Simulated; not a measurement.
Input

```yaml
crystal:
  lattice:
    - [-1.4696934618, 1.4696934618, 1.4696934618]
    - [1.4696934618, -1.4696934618, 1.4696934618]
    - [1.4696934618, 1.4696934618, -1.4696934618]
  atoms:
    - { symbol: Zn, position: [0.0, 0.0, 0.0] }
hamiltonian:
  xc: r2scan
  pseudopotentials:
    kind: paw
    paw:
      Zn: "pseudopotentials/Zn.paw"
basis:
  ecutwfc: 500
  fft_grid_basis: typed
kpoints:
  mp_grid: { grid: [16, 16, 16], shift: [0, 0, 0] }
magnetization:
  spin_polarized: false
scf:
  occupations: { method: fermi_dirac, width: 0.1 }
  lower_state_search: "off"
output:
  stress: true
```

Output

```
Engine: dft, x86_64-unknown-linux-gnu
Pseudopotentials: kind: paw
Pseudopotential: Zn, paw, valence charge 12, recommended cutoff 500 eV (meta_gga) 
Functional definition: r2SCAN
  parameter k0 = 0.174
  parameter k1 = 0.065
  parameter a1 = 4.9479
  exchange = r2scan_x(k0 = k0, k1 = k1, a1 = a1)
  correlation = r2scan_c
Crystal: 1 atoms, lattice volume = 12.698 Å³
Basis set: ecut = 500 eV, 321 PW (Γ), exchange–correlation on 80×80×80 points (64 copies of the dense FFT grid, shifted against one another)
Bands: 10, of which v1, the nominal top of the filled ones, is band 6 counted from 1 (5 counted from 0)
Symmetry: 48 space group operations
Space group: Im-3m (ITA 229), of the structure as read, at distance tolerance 2.3e-5 Å
k-points: 145 of 4096
Non-local potential: Zn, projectors of the file, l = 0: 2, l = 1: 2, l = 2: 3, l = 3: 1
PAW form: soft (Blöchl's): semilocal exchange-correlation on the pseudo side does not see the compensation charge
PAW frozen core: Zn, regenerated for the run's functional (the file was generated under x = pbe(κ = 0.804, μ = 0.2195149727645171), c = pbe(β = 0.06672455060314922))
PAW one-centre angular grid: Zn, 590 points (default); XC on 261 of its mesh's 2673 points in the sphere
Initial density: superposition of atomic densities (neutral atoms: chi_scale 0, normalization atom), corrected by the library's trained network
Initial wavefunctions: pseudopotential atomic-orbital guess
Functional: x = r2scan, c = r2scan; τ floored in thin density (d = 2e-4 eV/Å³)
SCF iter   1: F=-3325.473050 eV  HF=-3325.510613 eV  |F-HF|=3.76e-2  |Δ(HF+E_count)|=         —  Δρ=2.51e-2  dr2=3.87e-2  dr2_τ=1.81e-3  ethr=1.77e-3  ⟨swp⟩=4.8  Hψ=9691  notcnv=0
SCF iter   2: F=-3325.493653 eV  HF=-3325.506803 eV  |F-HF|=1.31e-2  |Δ(HF+E_count)|=   3.81e-3  Δρ=7.48e-3  dr2=4.55e-3  dr2_τ=2.00e-4  ethr=3.22e-4  ⟨swp⟩=2.6  Hψ=4168  notcnv=0  defer=2
SCF iter   3: F=-3325.502941 eV  HF=-3325.502858 eV  |F-HF|=8.29e-5  |Δ(HF+E_count)|=   3.95e-3  Δρ=3.29e-3  dr2=5.23e-4  dr2_τ=2.43e-6  ethr=3.79e-5  ⟨swp⟩=2.0  Hψ=2871  notcnv=0  defer=2
SCF iter   4: F=-3325.503000 eV  HF=-3325.503000 eV  |F-HF|=6.63e-8  |Δ(HF+E_count)|=   1.42e-4  Δρ=1.25e-4  dr2=1.71e-6  dr2_τ=6.76e-8  ethr=4.36e-6  ⟨swp⟩=1.7  Hψ=2051  notcnv=0  defer=2
iter 5 did not close the SCF: its close was put off for the readings that it lacked (scf_convergence_deferred on its scf_iter line)
SCF iter   5: F=-3325.503002 eV  HF=-3325.503001 eV  |F-HF|=5.77e-8  |Δ(HF+E_count)|=   1.12e-6  Δρ=3.44e-5  dr2=5.82e-8  dr2_τ=6.18e-10  ethr=1.42e-8  ⟨swp⟩=2.1  Hψ=2340  notcnv=0  defer=2
SCF iter   6: F=-3325.503002 eV  HF=-3325.503002 eV  |F-HF|=5.23e-10  |Δ(HF+E_count)|=   6.89e-8  Δρ=3.04e-6  dr2=4.48e-10  dr2_τ=2.67e-12  ethr=4.85e-10  ⟨swp⟩=3.0  Hψ=5737  notcnv=0
SCF 1 converged in 6 iterations: F = -3325.503002 eV  dr2 = 4.48e-10
SCF converged after 6 iterations
Free energy (F): -3325.503002 eV
Harris-Foulkes:  -3325.503002 eV  (|F-HF|=5.23e-10)
Internal energy: -3325.493347 eV  (E = F + TS)
E sigma→0 (E₀):  -3325.498174 eV
Entropy (-TS):   -0.009654 eV (-9.654 meV/atom)
Fermi energy:    14.289521 eV
--- Per-component energies (eV) ---
  E_band       = 73.325549
  E_kinetic    = 132.245168
  E_local      = -1415.425066  (includes V_loc(G=0)·N_el)
  E_nonlocal   = 613.146905
  E_hartree    = 599.306075
  E_xc         = -125.828725
  E_vxc        = -56.586859  (∫ρ·V_xc dr)
  E_paw        = -1845.132142  (= ΣΔE_a)
  E_vpaw       = -401.978528  (= ΣTr[D̂ρ^β])
  E_aug_tail   = -0.000051  (compensation charges beyond the density's cutoff)
  E_vtau       = 3.312483  (kinetic-family band-sum trace: ∫τ·v_τ [+ j·A + Jᵃ·Aᵃ] dr)
  E_ewald      = -1283.622893
  E_core_change = -0.182619  (= ΣΔE_core)
  E_smearing   = -0.009654  (= −TS)
  E_closure    = 0.000000  (closes the sum)
  Σ components = -3325.503002   (vs F -3325.503002, Δ=0.00e0)
--- Stress (GPa, compression-positive) ---
       15.103444      -0.000000      -0.000000
       -0.000000      15.103444       0.000000
        0.000000       0.000000      15.103444
  P = ⅓ Tr σ = 15.1034 GPa (151.034 kbar)
```

Launched by

```sh
dft run input.yaml --threads 1 --pin off --max-ram 3584MiB --backend cpu --events-out ev --progress --plain --runs-dir out
```

On 1 thread of Intel(R) Xeon(R) Platinum 8259CL CPU @ 2.50GHz (Skylake/Cascade Lake) (shared host) this took about 4 s of wall time and 4 s of CPU time.
